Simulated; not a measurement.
# How far is PAW off for Ni?

```yaml
crystal:
  lattice:
    - [0.00000, 1.75961, 1.75961]
    - [1.75961, 0.00000, 1.75961]
    - [1.75961, 1.75961, 0.00000]
  atoms:
    - { symbol: Ni, position: [0.00000, 0.00000, 0.00000] }
```

The structure comes from a relaxation in the same program, started in the fcc type, and has space group Fm-3m. Whether it is a known phase or the ground state wasn't checked.

All numbers are computed: DFT, r2SCAN, PAW with the program's default frozen-core files, scalar-relativistic; DFT, r2SCAN, all-electron LAPW, scalar-relativistic.

For PAW: a Γ-centred 18×18×18 k mesh, Fermi–Dirac smearing of 0.08 eV, cutoff 500 eV, spin-polarised from start moments Ni 1.5 μB; the PAW files were made with PBE, and the program remakes their frozen cores for this functional. LAPW targets a basis error of 1 meV/atom. The runs share mesh, smearing and spin set-up. Plane-wave (PAW) pressures include the program's estimate of the Pulay term.

Stress and pressure are positive in compression.

Levels count from the Fermi level.

```
                              quantity     PAW    LAPW
                        pressure (GPa)   -6.86   -6.82
               moment of the cell (μB)   0.758   0.763
highest filled spin-up level at L (eV)  -0.513       ?
  lowest empty spin-up level at L (eV)   5.546   5.523
highest filled spin-up level at X (eV)  -0.989  -0.989
  lowest empty spin-up level at X (eV)   2.378       ?
highest filled spin-up level at K (eV)       ?  -1.332
  lowest empty spin-up level at K (eV)   5.668   5.647
```

Problem. Give the missing entry: row "highest filled spin-up level at L (eV)", column "LAPW".

Solution. -0.527.

Problem. What belongs in the row "highest filled spin-up level at K (eV)", column "PAW"?

Solution. -1.298.

Problem. Fill in "LAPW" for the row "lowest empty spin-up level at X (eV)".

Solution. 2.365.

Timing: of two timed runs behind this, the shorter took 10 s of wall time and the longer 37 s, on one thread (processor not recorded). The program was a development build.
